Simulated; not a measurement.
# TlBiSe2: the cost of one run

Method: DFT PBE, scalar-relativistic, plane waves, PAW.

### 1 The starting structure

It takes space group R-3m (No. 166, trigonal). Conventional cell: a = 4.282 Å, b = 4.282 Å, c = 22.755 Å, α = 90.00°, β = 90.00°, γ = 120.00°. Around Tl (site symmetry -3m) lie 6 Se at 3.28 Å. Around Bi (site symmetry -3m) lie 6 Se at 2.97 Å. Se (site symmetry 3m) is surrounded by 3 Bi at 2.97 Å and 3 Tl at 3.28 Å.

Structure file:

```
Tl Bi Se
1.0
     2.14116    1.23620    7.58498
    -2.14116    1.23620    7.58498
     0.00000   -2.47240    7.58498
Tl Bi Se
1 1 2
Direct
  0.50000 0.50000 0.50000
  0.00000 0.00000 0.00000
  0.73880 0.73880 0.73880
  0.26120 0.26120 0.26120
```

This is candidate A: structure listed in a database for this formula (R-3m, No. 166).

(A quick probe on a coarse mesh, which set the mesh and smearing, is not shown.)

### 3 The relaxation (candidate A)

input.yaml reads:

```yaml
crystal:
  lattice:
    - [2.1411642013, 1.236201728, 7.58498069]
    - [-2.1411642013, 1.236201728, 7.58498069]
    - [0.0, -2.472403456, 7.58498069]
  atoms:
    - { symbol: Tl, position: [0.5, 0.5, 0.5] }
    - { symbol: Bi, position: [0.0, 0.0, 0.0] }
    - { symbol: Se, position: [0.73880363, 0.73880363, 0.73880363] }
    - { symbol: Se, position: [0.26119637, 0.26119637, 0.26119637] }
basis:
  ecutwfc: 420
kpoints:
  mp_grid: { grid: [12, 12, 12] }
hamiltonian:
  xc: pbe
scf:
  occupations: { method: gaussian, width: 0.01 }
output:
  forces: true
  stress: true
  eigenvalues: true
relax:
  adjacent_minimum: "off"
  f_tol: 0.01
  max_steps: 80
  cell: { stress_tol: 0.05 }
```

Command:

```bash
$ dft run input.yaml --threads 1 --pin off --max-ram 2560MiB --backend cpu --events-out ev --progress --plain --runs-dir out
```

What time and memory should one allow on 1 thread of Arm Neoverse V2, shared host?

About 3.7 min, with a peak of 0.8 GiB.
